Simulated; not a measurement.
**TmS: relaxation of cell and atoms with PBE+D3(BJ)**

Crystal: TmS.

```xyz
2
Lattice="0.0000 2.8991 2.8991 2.8991 0.0000 2.8991 2.8991 2.8991 0.0000" Properties=species:S:1:pos:R:3 pbc="T T T"
Tm    2.8991    2.8991    2.8991
S     0.0000    0.0000    0.0000
```

The cell comes from a database or a generator and needn't be the stable form of this composition.

| Quantity | Value |
| --- | --- |
| Program | unnamed code |
| Task | relaxation of cell and atoms |
| Functional | PBE |
| Dispersion | D3(BJ) |
| Potentials or basis | built-in PAW |
| Cutoff | 420 eV (not typed: the program's choice for these potentials) |
| k mesh | 6 × 6 × 6 |
| Occupations | fermi-dirac, width 0.05 eV |
| Spin | collinear spin, ferromagnetic start |
| Starting moments | [2.0, 0.0] μB |

```json
{
 "Relaxed volume": "20.77 Å³/atom",
 "Relaxed cell": "a = 3.887 Å, b = 3.887 Å, c = 3.887 Å, α = 60.00°, β = 60.00°, γ = 60.00°",
 "Space group after relaxing (to 0.05 Å)": "Fm-3m (No. 225)",
 "Energy gained by relaxing": "102.6 meV/atom",
 "Ionic steps": "5",
 "Pressure after relaxing": "0.0 GPa",
 "Band gap on the k mesh": "none (metal or under the smearing width)",
 "Net moment": "1.13 μB per cell",
 "Absolute moment": "1.30 μB per cell",
 "Site moments": "Tm +1.21; S -0.00 μB"
}
```

Step by step:
```
step  energy change (eV)  largest force (eV/Å)  volume (Å³)
   1              0.0000                0.0000        48.73
   2             -0.2056                0.0000        41.95
   3             -0.2066                0.0000        41.41
   4             -0.2067                0.0000        41.54
   5             -0.2053                0.0000        41.54
```

Final structure:
```yaml
crystal:
  lattice:
    - [0.00000, 2.74878, 2.74878]
    - [2.74878, 0.00000, 2.74878]
    - [2.74878, 2.74878, 0.00000]
  atoms:
    - { symbol: Tm, position: [0.50000, 0.50000, 0.50000] }
    - { symbol: S, position: [0.00000, 0.00000, 0.00000] }
```

Levels at points of the mesh, in eV from the Fermi level:
Spin up:
```tsv
k point	band 12	band 13	band 14	band 15	band 16	band 17	band 18	band 19
(0.00, 0.00, 0.00)	-1.07	-0.71	-0.71	-0.71	1.24	1.24	1.24	1.64
(0.00, 0.00, -0.50)	-1.20	-1.15	-1.15	-1.06	3.07	4.26	4.70	4.70
(0.00, -0.50, -0.50)	-1.15	-1.14	-1.11	-0.90	-0.90	3.21	3.70	5.99
```
Spin down:
| k point | band 10 | band 11 | band 12 | band 13 | band 14 | band 15 | band 16 | band 17 | band 18 | band 19 |
| --- | --- | --- | --- | --- | --- | --- | --- | --- | --- | --- |
| (0.00, 0.00, 0.00) | -0.49 | -0.49 | -0.04 | 0.23 | 0.23 | 0.23 | 1.25 | 1.25 | 1.25 | 1.56 |
| (0.00, 0.00, -0.50) | -0.61 | -0.49 | -0.28 | -0.15 | -0.15 | 0.08 | 3.06 | 4.29 | 4.79 | 4.79 |
| (0.00, -0.50, -0.50) | -0.58 | -0.47 | -0.47 | -0.18 | -0.01 | -0.01 | 0.11 | 3.22 | 3.72 | 6.12 |

Run time: 8 s on 2 threads of Arm Neoverse V2, with other jobs on the host, peak memory 0.34 GiB.

Caveat: the magnetic or orbital state may not be the lowest; the plane-wave basis is chosen anew once the cell has moved, so the energies of steps on either side of that aren't comparable; spin-orbit coupling is left out, which moves the levels of the heavy elements; without U or exact exchange the f levels are misplaced, which can close gaps and shift moments and volumes; pairwise dispersion overbinds metals, which lowers pressure and volume. With open d or f shells a metallic result of PBE can be an artefact of self-interaction; +U or a hybrid may open a gap.
